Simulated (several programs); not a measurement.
# SnSe (GeS-type puckered monolayer) from semi-empirical methods to plane-wave DFT

SnSe (GeS-type puckered monolayer), relaxed with r2SCAN in the unnamed code, was computed with several methods. In-plane lattice: a = 4.606 Å, b = 4.161 Å, γ = 90.0°; thickness between the outer nuclei 2.92 Å. Sn is surrounded by 3 Se at 2.70–2.80 Å; Se is surrounded by 3 Sn at 2.70–2.80 Å. Note: simulated data, non-magnetic, for a generated structure that need not be the stable one.

```
Sn Se
1.0
     4.60570    0.00000    0.00000
     0.00000    4.16116    0.00000
     0.00000    0.00000   28.96767
Sn Se
2 2
Cartesian
  0.4527 0.0000 10.9577
  2.7555 2.0806 8.0423
  2.3108 2.0806 10.7054
  0.0079 0.0000 8.2946
```
The sheet repeats along a and b alone.

Gaps and times are for a single point on this cell. Times are rough, from shared hosts (Arm Neoverse V1; NVIDIA H100 80GB HBM3). PM6 (MOPAC), PM7 (MOPAC), GFN1-xTB (tblite), GFN2-xTB (tblite) treat a cluster of cells at its zone centre, which samples few k points: where these miss a band edge, the gap comes out too large for that reason alone. Gaps from k meshes are read at a limited set of points (mesh, symmetry points, PBE's band edges), so each method's own least gap may be somewhat smaller. xTB and the PM methods were fitted mostly to molecules, and can miss a solid's gap by electronvolts. Minimal bases can be far off for gaps. Times of the plane-wave ladder aren't listed, since it ran on unlike processors and cards. GLLB-SC's gap includes the derivative discontinuity. d marks a direct gap, i an indirect one (no mark: not told apart).

| method | kind | gap (eV) | atoms computed | processor time |
| --- | --- | --- | --- | --- |
| PM7 (MOPAC) | semi-empirical | 6.01 | cluster | – |
| PM6 (MOPAC) | semi-empirical | 4.66 | cluster | – |
| GFN1-xTB (tblite) | tight binding | 2.05 | cluster | – |
| GFN2-xTB (tblite) | tight binding | 2.95 | cluster | – |
| PBE/single zeta (GPAW) | small basis | 1.28 i | 4 | – |
| light PBE (260 eV and a coarse mesh) | light plane-wave | 1.18 i | 4 | 6.6 s |
| PBE+SOC | semilocal | 1.12 i | 4 | – |
| PBE | semilocal | 1.19 i | 4 | – |
| LDA | semilocal | 1.11 i | 4 | – |
| LC-ωPBE | hybrid | 6.29 i | 4 | – |
| r2SCAN0 | hybrid | 2.46 i | 4 | – |
| HSE06 | hybrid | 1.70 i | 4 | – |
| GLLB-SC (GPAW) | model potential | 2.13 | 4 | – |
| PBE0 | hybrid | 2.23 i | 4 | – |
| r2SCAN | semilocal | 1.48 i | 4 | – |
| HSE06+SOC | hybrid | 1.62 i | 4 | – |

Against HSE06 (1.70 eV) and with closed or daggered gaps left aside, the nearest gap at the points sampled is that of HSE06+SOC (-0.08 eV) and the farthest that of LC-ωPBE (+4.59 eV). HSE06 is only a yardstick of convenience, and nearness to it can be luck.

Only the rows marked +SOC include spin-orbit coupling.
